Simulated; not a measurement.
This log comes from an electronic-structure code, run on HgSe built on the rocksalt prototype. The starting cell was estimated from covalent radii.

The cell given to it:
```xyz
2
Lattice="0.0000 2.6434 2.6434 2.6434 0.0000 2.6434 2.6434 2.6434 0.0000" Properties=species:S:1:pos:R:3 pbc="T T T"
Hg    0.0000    0.0000    0.0000
Se    2.6434    2.6434    2.6434
```

What the program printed (shortened):
```
Functional definition: PBE
Crystal: 2 atoms, lattice volume = 36.943 Å³
Basis set: ecut = 420 eV, 725 PW (Γ)
Bands: 22, of which v1, the nominal top of the filled ones, is band 18 counted from 1 (17 counted from 0)
Symmetry: 48 space group operations
Space group: Fm-3m (ITA 225)
k-points: 29 of 512
preconditioner: auto → none  [σ=0.020 eV  ℏωp=25.9 eV]
SCF 1 converged in 6 iterations: F = -19281.760920 eV  dr2 = 1.36e-9
relax step 1: F+E_penalty+E_count = -19281.76092027 eV  P = +32.285 GPa  Ω = 36.943 Å³
SCF 2 converged in 6 iterations: F = -19282.473807 eV  dr2 = 1.79e-7
relax step 2: F+E_penalty+E_count = -19282.47380686 eV  P = +10.757 GPa  Ω = 42.614 Å³
SCF 3 converged in 6 iterations: F = -19282.623414 eV  dr2 = 1.35e-7
relax step 3: F+E_penalty+E_count = -19282.62341372 eV  P = +3.429 GPa  Ω = 46.145 Å³
SCF 4 converged in 6 iterations: F = -19282.645854 eV  dr2 = 9.46e-8
relax step 4: F+E_penalty+E_count = -19282.64585359 eV  P = -0.553 GPa  Ω = 48.907 Å³
SCF 5 converged in 4 iterations: F = -19282.646715 eV  dr2 = 4.13e-8
relax step 5: F+E_penalty+E_count = -19282.64671488 eV  P = +0.013 GPa  Ω = 48.463 Å³
SCF 6 converged in 8 iterations: F = -19282.651375 eV  dr2 = 7.85e-12
relax step 6: F+E_penalty+E_count = -19282.65137466 eV  P = +0.233 GPa  Ω = 48.463 Å³  (SCF on a basis re-selected at this cell)
SCF 7 converged in 3 iterations: F = -19282.651480 eV  dr2 = 4.62e-8
relax step 7: F+E_penalty+E_count = -19282.65147986 eV  P = +0.024 GPa  Ω = 48.639 Å³
SCF 8 converged in 5 iterations: F = -19282.651510 eV  dr2 = 1.17e-11
relax step 8: F+E_penalty+E_count = -19282.65150965 eV  P = +0.023 GPa  Ω = 48.639 Å³  (SCF on a basis re-selected at this cell)
Free energy (F): -19282.651510 eV
Internal energy: -19282.648258 eV  (E = F + TS)
E sigma→0 (E₀):  -19282.649884 eV
Entropy (-TS):   -0.003252 eV (-1.626 meV/atom)
Fermi energy:    10.934154 eV
--- Stress (GPa, compression-positive) ---
        0.022813       0.000000       0.000000
        0.000000       0.022813       0.000000
        0.000000       0.000000       0.022813
  P = ⅓ Tr σ = 0.0228 GPa (0.228 kbar)
--- Relaxed structure (6 steps of the walk, 6 accepted, 2 SCFs on fresh bases) ---
  F+E_penalty+E_count = -19282.65150965 eV
  cell:  # Å, volume = 48.6386 Å³
    - [0.000000, 2.897234, 2.897234]
    - [2.897234, 0.000000, 2.897234]
    - [2.897234, 2.897234, 0.000000]
  atoms:
    - { symbol: Hg, position: [0.000000, 0.000000, 0.000000] }
    - { symbol: Se, position: [0.500000, 0.500000, 0.500000] }
```

Q: Write the input file that gave this output.

A:
```yaml
crystal:
  # lattice and atoms as above
kpoints:
  mp_grid: { grid: [8, 8, 8] }
hamiltonian:
  xc: pbe
scf:
  occupations: { method: fermi_dirac, width: 0.02 }
relax:
  f_tol: 0.005
  cell: {}
```
The relax steps with a changing cell volume need the relax block with cell. Not every key shows in the log; this is the file that was used.

Run as `dft run input.yaml --threads 2 --pin off --max-ram 2211MiB --backend cpu --events-out ev --progress --plain --runs-dir out`. It took 11 s on 2 threads of Arm Neoverse N1, with other jobs on the host, load about 0.9 per core; peak host memory 0.4 GiB.

These are computed values for a spin-unpolarised cell that may be hypothetical; none is a measurement.

Overlapping bands make a metal at that level, for which these meshes are coarse; small forces, stresses and energy differences are uncertain. A small overlap in a semilocal functional can be an artefact that a hybrid or GW lifts.
